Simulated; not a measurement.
The guess for TePbS4 was made by a generator: random cell by space group and Wyckoff sites (Imm2, No. 44). Its size is a rough estimate.

```cif
data_structure
_symmetry_space_group_name_H-M 'Imm2'
_symmetry_Int_Tables_number 44
_cell_length_a 6.1806
_cell_length_b 9.8378
_cell_length_c 6.0883
_cell_angle_alpha 90.000
_cell_angle_beta 90.000
_cell_angle_gamma 90.000
_cell_volume 370.19
loop_
_atom_site_label
_atom_site_type_symbol
_atom_site_symmetry_multiplicity
_atom_site_Wyckoff_symbol
_atom_site_fract_x
_atom_site_fract_y
_atom_site_fract_z
_atom_site_occupancy
Te1 Te 2 b 0.50000 0.00000 0.35832 1
Pb1 Pb 2 b 0.50000 0.00000 0.92700 1
S1 S 8 e 0.63863 0.85429 0.14828 1
```

Computed with DFT PBE, scalar-relativistic, plane waves, PAW. Cutoff 420 eV, Gaussian smearing, Γ-centred meshes. Cell and atoms relax first on a coarse mesh, the cell is then made exact in the group found at 0.06 to 0.08 Å, and last on a converged mesh; the steps can't lower the symmetry of their start. No spin polarisation.

A guess keeps its type if space group and coordination stay and the shape of the cell changes little (axis ratios within about 15 %, angles within 6°); the volume may change.

Task: Will the relaxed cell still be of the starting type?

Result: It doesn't keep its type. The symmetry stays Imm2 (No. 44). The volume per atom grows by 10.1 %, from 30.8 to 34.0 Å³. The shortest distance goes from 1.71 Å (S–S) to 2.08 Å (S–S). Counting neighbours within 15 % of an atom's shortest distance, the start has Pb 4, S 1, Te 4 and the end Pb 5, S 1, Te 4. In detail, at the end Te has 4 S at 2.67 Å and 1 Pb at 3.25 Å; Pb has 4 S at 2.97 Å and 1 Te at 3.25 Å; S has 1 S at 2.08 Å, 1 Te at 2.67 Å and 1 Pb at 2.97 Å.

```xyz
6
Lattice="-2.6433 4.2324 4.5558 2.6433 -4.2324 4.5558 2.6433 4.2324 -4.5558" Properties=species:S:1:pos:R:3 pbc="T T T"
Te    2.6433    0.0000    2.1622
Pb    0.0000    4.2324    3.4693
S     1.0404    1.8065    6.2880
S     1.6029    2.4259    1.7321
S    -1.0404    1.8065    6.2880
S     3.6838    2.4259    1.7321
```

Formation energies are uncorrected and refer to the elements' standard structures at the same level.

Task: At what energy does it end?

Result: +0.084 eV/atom. A positive value: parting into the elements would lower its energy.

The last run used a 6×6×6 mesh for its 6-atom cell and Gaussian smearing of 0.02 eV. Spin–orbit coupling, which can matter for Pb and Te, is left out. The reference forms of S and Te are held partly by dispersion forces, which this level lacks. A structure relaxed within its symmetry needn't be a true minimum. Another cell of the same search, in Amm2, lies 26 meV/atom lower, so this cell isn't the stable form at this level.

Run times: 4 of the runs behind this (inputs of 6 atoms; 1 unconverged or failed) lasted 86 s to 4 min of wall time each, on one thread of AMD EPYC 7R43 (Zen 3). Launch command: `dft run input.yaml --threads 1 --pin off --max-ram 2560MiB --backend cpu --events-out ev --progress --plain --runs-dir out`. The hosts were shared with other jobs. The program was a development build.
